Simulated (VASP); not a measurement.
Runs of VASP 6.6.1 on SiTe2. The cell holds a slab with vacuum, 3 atoms: a = 3.751 Å, b = 3.751 Å, c = 32.000 Å, α = 90.00°, β = 90.00°, γ = 120.00°. The cell was built by a generator and needn't be a form met in nature.

```tsv
cell	k mesh	gap on the mesh (eV)	largest force (eV/Å)	work function (eV)
P-3m1, 129.96 Å³/atom	15 × 15 × 1	none	0.02	4.80
P-3m1, 129.54 Å³/atom	6 × 6 × 1	none	0.02	-
P-3m1, 129.54 Å³/atom	15 × 15 × 1	none	-	(a)
P-3m1, 107.78 Å³/atom	6 × 6 × 1	none	4.22	-
```

Alike in all rows: task single point; level PBE+D3(BJ); potentials or basis VASP PAW PBE potentials, release 64 (Si, Te); no spin polarisation; cutoff (eV) 520; smearing gaussian 0.1 eV.

Task: Fill in the values left out.

Result: (a) 4.78.

A k mesh can miss the band edges, and the runs leave out spin-orbit coupling on Te.

A gap of «none» marks a metal or a gap under the smearing width.

Cost: 4 timed runs behind this (PBE+D3(BJ) single point; inputs of 3 atoms) needed 58 s to 4.7 min of wall time each, on one MPI rank of Intel Xeon Platinum 8559C (Emerald Rapids). Launch command: `mpirun -np 1 vasp_std > vasp.out`. The hosts were shared, so the times are rough.
